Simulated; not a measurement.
**BaFBr: the cell at several levels of theory**

One table from this session's results is given with a row withheld; the runs are named, their logs left out.

The runs shown are made with an electronic-structure code. PAW datasets, plane waves, zero pressure. The structure was generated, not taken from experiment, and needn't be the ground state; spin polarisation is off.

## The system as given

In-plane lattice: a = 3.809 Å, b = 3.809 Å, γ = 120.0°; thickness between the outer nuclei 3.72 Å. Around Ba lie 3 F at 2.88 Å and 3 Br at 2.88 Å; around F lie 3 Ba at 2.88 Å; around Br lie 3 Ba at 2.88 Å.

The structure in full:

```
Ba F Br
1.0
     3.80872    0.00000    0.00000
    -1.90436    3.29845    0.00000
     0.00000    0.00000   18.00000
Ba F Br
1 1 1
Direct
  0.33333 0.66667 0.50000
  0.66667 0.33333 0.60330
  0.66667 0.33333 0.39670
```
Periodic in the plane only; c spans the vacuum.

Set-up of the first run:

The input, input.yaml:

```yaml
crystal:
  lattice:
    - [3.80872492, 0.0, 0.0]
    - [-1.90436246, 3.2984525367, 0.0]
    - [0.0, 0.0, 18.0]
  atoms:
    - { symbol: Ba, position: [0.3333333333, 0.6666666667, 0.5] }
    - { symbol: F, position: [0.6666666667, 0.3333333333, 0.6032987511] }
    - { symbol: Br, position: [0.6666666667, 0.3333333333, 0.3967012489] }
  periodic: [true, true, false]
kpoints:
  mp_grid: { grid: [12, 12, 1] }
hamiltonian:
  xc: pbe
scf:
  occupations: { method: fermi_dirac, width: 0.02 }
relax:
  f_tol: 0.005
  cell: {}
```

Run with:

```bash
> dft run input.yaml --threads 4 --pin off --max-ram 5529MiB --backend cpu --events-out ev --progress --plain --runs-dir out
```

Steps of the session up to this table: Relaxing with PBE; r2SCAN: cell and atoms; Relaxation with PBEsol; LDA: cell and atoms; HSE06: cell and atoms.

One table of the session follows, with a row left open; its other results are not shown here.

It belongs to the step «The cells side by side». 

```
 level  a (Å)  area (Å²/atom)
   PBE      ?               ?
r2SCAN  4.224           5.152
PBEsol  4.168           5.016
   LDA  4.098           4.848
 HSE06  4.233           5.173
```

Estimate the missing values for PBE.

The run gave: a (Å): 4.248; area (Å²/atom): 5.210. In the column «a (Å)» it is the highest.

What this shows: From the start to the first minimum the area moved by +24.4 %. LDA gives the smallest cell and PBE the largest; they differ by 7.5 % in area, a mean of 3.7 % in length. The meshes differ: PBE 12×12×1, r2SCAN 6×6×1, PBEsol 6×6×1, LDA 6×6×1, HSE06 6×6×1.

To keep in mind: Warnings in the runs' records: slab cell height set, xc potential rough in thin density.

Wall-clock times with 3 atoms in the input: PBEsol relaxation, 9.8 s; LDA relaxation, 14 s; r2SCAN relaxation, 30 s; PBE relaxation, 37 s; HSE06 relaxation, 6.8 min. They ran on 4 threads of Arm Neoverse V2. Each time covers all that its run computed. The hosts were shared with other jobs. The program was a development build.
